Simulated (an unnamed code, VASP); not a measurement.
# HPb (chair sheet): VASP beside the unnamed code

```
CELL_PARAMETERS angstrom
4.91182 0.00000 0.00000
-2.45591 4.25376 0.00000
0.00000 0.00000 20.42180
ATOMIC_POSITIONS crystal
Pb 0.33333 0.66667 0.47994
Pb 0.66667 0.33333 0.52006
H 0.33333 0.66667 0.39174
H 0.66667 0.33333 0.60826
```

Alike in both runs: task single point; functional PBEsol; k mesh 12 × 12 × 1; occupations fermi-dirac, width 0.05 eV; no spin polarisation.

|  | VASP | unnamed code |
| --- | --- | --- |
| version | VASP 6.6.1 | unnamed code |
| potentials or method | VASP PAW PBE potentials, release 64 (Pb_d, H), cutoff 520 eV | all-electron LAPW, scalar-relativistic |

The unnamed code gave:

| Property | Result |
| --- | --- |
| rms of the force components (eV/Å) | 0.002 |

Q: Which values does VASP return?

A: rms of the force components (eV/Å): 0.007.

Atom by atom the forces differ by 0.006 eV/Å (rms over components). The unnamed code ran all-electron here, so the differences hold the error of VASP's frozen core and of both bases.

Caveats: the PAW data sets were made with another functional, which shifts forces and pressure a little (VASP). Spin-orbit coupling is left out, which matters for the levels of Pb.

Run times:

- unnamed code: 254 s of wall time on 2 threads of an Arm Neoverse V2, started by `dft run input.yaml --threads 2 --pin off --max-ram 5120MiB --backend cpu --events-out ev --progress --plain --runs-dir out`.

Each run was timed once on a host shared with other jobs, which can slow it. A time includes anything else that the run computed. The unnamed code was a development build. These times show the scale of the cost.
